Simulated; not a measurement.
**Two states of EuBi$_{2}$**

```
Bi Eu
1.0
    -0.03934    4.69383    4.76160
     4.74601   -0.01580    4.73806
     4.75519    4.67947   -0.02498
Bi Eu
4 2
Cartesian
  5.9348 5.9336 6.0543
  6.0207 3.6039 3.6879
  3.5254 3.4047 5.9113
  3.5201 5.9280 3.4737
  4.6358 9.2522 4.7463
  2.3593 2.3224 2.3747
```

The numbers come from plane-wave PAW DFT: r2SCAN, 500 eV, 3×4×4 (shifted by 0, 0.5, 0 steps) k points, fermi-dirac occupations (width 0.1 eV). Nothing was relaxed.

State A: Eu5 up, Eu6 down (collinear spin). State B: Eu5 up, Eu6 up (collinear spin).

**Question.** Compare the two self-consistent states.

**Answer.** State B is lower by 9.7 meV an atom at zero smearing; in free energy at this smearing B lies -10.2 meV an atom from A. So small a gap isn't resolved on this mesh where a state is a metal.

| state | free energy (meV/atom) | largest moment in a small sphere (μB) | net moment (μB/cell) | gap on mesh (eV) | pressure (GPa) | largest force (eV/Å) |
| --- | --- | --- | --- | --- | --- | --- |
| A | 10.2 | 7.04 | 0.00 | metal | -0.8 | 0.94 |
| B | 0.0 | 7.10 | 14.55 | metal | -0.9 | 0.93 |

Origin: a cell with some sites substituted, so it need not be a known compound. Caveats: the k mesh is coarse if the cell is a metal; f shells without a U or exact exchange are poorly placed.

Of two timed runs behind this (inputs of 6 atoms), the shorter took 1.9 min of wall time and the longer 2.6 min, on 2 threads (processor not recorded). The program was a development build.
